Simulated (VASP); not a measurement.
Set up this calculation in VASP 6.6.1, as the native input.

```
Task                    : density of states
Functional              : PBE
Potentials or basis     : VASP PAW PBE potentials, release 64 (Zr_sv)
Cutoff                  : 520 eV
k mesh                  : 10 × 10 × 10
Occupations             : fermi-dirac, width 0.05 eV
Spin                    : no spin polarisation
Dipole correction       : no
k mesh for the DOS      : 15 × 15 × 15
Occupations for the DOS : tetrahedron
Further INCAR settings  : ALGO = Normal; EDIFF = 1e-07
```

The system is Zr.

```xyz
2
Lattice="0.0000 3.1386 3.1386 3.1386 0.0000 3.1386 3.1386 3.1386 0.0000" Properties=species:S:1:pos:R:3 pbc="T T T"
Zr    0.0000    0.0000    0.0000
Zr    1.5693    1.5693    1.5693
```

This isn't the form of Zr at room conditions, which is hcp.

The input as run:

POSCAR

```
Zr
1.0
    0.0000000000      3.1386495364      3.1386495364
    3.1386495364      0.0000000000      3.1386495364
    3.1386495364      3.1386495364      0.0000000000
Zr
2
Direct
    0.0000000000      0.0000000000      0.0000000000
    0.2500000000      0.2500000000      0.2500000000
```

INCAR.step1

```
ALGO = Normal ; EDIFF = 1E-7
ENCUT = 520 ; GGA = PE
ISIF = 2 ; ISMEAR = -1
LASPH = T ; LCHARG = T
LMAXMIX = 4 ; LREAL = F
LWAVE = F ; NBANDS = 19
NELM = 100 ; PREC = Accurate
SIGMA = 0.05
```

KPOINTS.step1

```
k-points
0
Gamma
  10 10 10
```

INCAR.step2

```
ALGO = Normal ; EDIFF = 1E-7
ENCUT = 520 ; GGA = PE
ICHARG = 11 ; ISIF = 2
ISMEAR = -5 ; LASPH = T
LCHARG = F ; LMAXMIX = 4
LORBIT = 11 ; LREAL = F
LWAVE = F ; NEDOS = 1001
NELM = 100 ; PREC = Accurate
SIGMA = 0.05
```

KPOINTS.step2

```
k-points
0
Gamma
  15 15 15
```

Potentials or basis: VASP PAW PBE potentials, release 64 (Zr_sv).

Command:

```bash
$ cat potpaw_PBE.64/Zr_sv/POTCAR > POTCAR
$ cp INCAR.step1 INCAR
$ cp KPOINTS.step1 KPOINTS
$ mpirun -np 1 vasp_std > vasp.out
$ cp INCAR.step2 INCAR
$ cp KPOINTS.step2 KPOINTS
$ mpirun -np 1 vasp_std > vasp.out
```

It gave:

```
Valence electrons inside the program's atomic spheres : Zr 10.09
```

It took 2 min on 1 thread of Intel(R) Xeon(R) Platinum 8488C (Sapphire Rapids), with other jobs on the host, peak memory 0.26 GiB.
